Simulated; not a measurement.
The elements of this relaxed trial crystal are hidden behind letters.

```
lattice vectors (Å)
   4.6665    0.0000    0.0000
  -2.3333    4.0413    0.0000
   0.0000    0.0000    4.5101
fractional positions
X 0.0000 0.3508 0.0000
X 0.6492 0.6492 0.0000
X 0.3508 0.0000 0.0000
X 0.6667 0.3333 0.5000
X 0.3333 0.6667 0.5000
Z 0.0000 0.0000 0.5000
```

Theory: DFT PBE, scalar-relativistic, plane waves, PAW. Settings of the last relaxation (6-atom cell): 420 eV, 12×12×8 k points, Gaussian smearing of 0.10 eV, no spin polarisation.

| Property | Result |
| --- | --- |
| Space group | P-62m (No. 189) |
| Conventional cell | a = 4.667 Å, c = 4.510 Å |
| Volume per atom | 14.18 Å³ |
| Density | 3.11 g/cm³ |
| Energy over the elements | +0.14 eV/atom |
| Gap on the 12×12×8 mesh of the 6-atom cell | 0 eV (a metal) |

Energies are uncorrected and count from the elements' standard states at the same level.

Problem. X is a p-block element of period 3 and Z is a p-block element of period 2. Which elements are they?

Solution. X = Si, Z = F, so the formula is Si5F. Density times volume gives a mean mass of 3.11 × 14.18/1.6605 = 26.6 u per atom, and this set has 26.6 u. Among the elements that the hints allow, noble gases aside, only these give it. Si on a site of symmetry m2m has 10 Si at 2.63–2.84 Å and 2 F at 2.79 Å; Si on a site of symmetry -6 is surrounded by 3 F at 2.69 Å and 9 Si at 2.69–2.72 Å; around F lie 12 Si at 2.69–2.79 Å (long against covalent radii, as for large ions).

Symmetry constrained the relaxation, so the result can be a saddle point. Another cell of Si5F relaxed alike, in Cmm2, lies 0.31 eV/atom lower, so this cell isn't the stable form at this level.

Wall-clock times with 6 atoms in the input, where recorded: PBE single point (3 runs), 2.2 to 8.3 s each; PBE cell relaxation (3 runs), 21 s to 3.2 min each. They ran on one thread of Intel Xeon Platinum 8488C (Sapphire Rapids). Launch command: `dft run input.yaml --threads 1 --pin off --max-ram 2560MiB --backend cpu --events-out ev --progress --plain --runs-dir out`. Each time covers all that its run computed. The hosts were shared with other jobs. The program was a development build.
